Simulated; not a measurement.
## Kick test of a cell of Ti2RuO6

The structure comes from a generated guess, relaxed at this level; another structure or a mixture of phases may lie lower.

All numbers below come from an electronic-structure code, DFT PBE, scalar-relativistic, plane waves, PAW. Cutoff 420 eV; k points 12×12×8 on the computed 9-atom cell (Γ-centred); Gaussian smearing, width 0.10 eV; collinear spin from starting moments 0.0 0.0 1.1 0.0 0.0 0.0 0.0 0.0 0.0 μB.

The cell below (9 atoms, space group C2/m (No. 12)) is relaxed within its symmetry.

```yaml
crystal:
  lattice:
    - [7.20584, -1.48643, 0.00586]
    - [7.20584, 1.48643, 0.00586]
    - [-0.15573, 0.00000, 4.78119]
  atoms:
    - { symbol: Ti, position: [0.34108, 0.34108, 0.98723] }
    - { symbol: Ti, position: [0.65892, 0.65892, 0.01277] }
    - { symbol: Ru, position: [0.00000, 0.00000, 0.50000] }
    - { symbol: O, position: [0.43711, 0.43711, 0.69709] }
    - { symbol: O, position: [0.77712, 0.77712, 0.80298] }
    - { symbol: O, position: [0.09955, 0.09955, 0.80125] }
    - { symbol: O, position: [0.90045, 0.90045, 0.19875] }
    - { symbol: O, position: [0.22288, 0.22288, 0.19702] }
    - { symbol: O, position: [0.56289, 0.56289, 0.30291] }
```

For the test it was strained at random (σ = 1.5 % a component), the atoms were moved at random (σ = 0.05 Å), and all was relaxed again on a coarse 8×4×8 mesh (in the run’s order of axes) with 0.20 eV smearing, with no symmetry imposed.

The magnetic state reached may not be the lowest.

Question: Does it come back?

Answer: It returns, within 1 meV/atom of the unmoved cell on that mesh and with the same symmetry when read at 0.1 Å. So it is stable against the distortions that fit this cell and that this random move excites. Modes that don't fit the cell aren't tested.

Wall times with 9 atoms in the input, where recorded: PBE single point, 31 s; PBE cell relaxation (2 runs), 7.6 min each. They ran on 4 threads of Intel Xeon at 2.7 GHz. Launch command: `dft run input.yaml --threads 4 --pin off --max-ram 8192MiB --backend cpu --events-out ev --progress --plain --runs-dir out`. The times give a sense of scale, and aren't a controlled comparison. The hosts were shared, so the times are rough. The program was a development build.
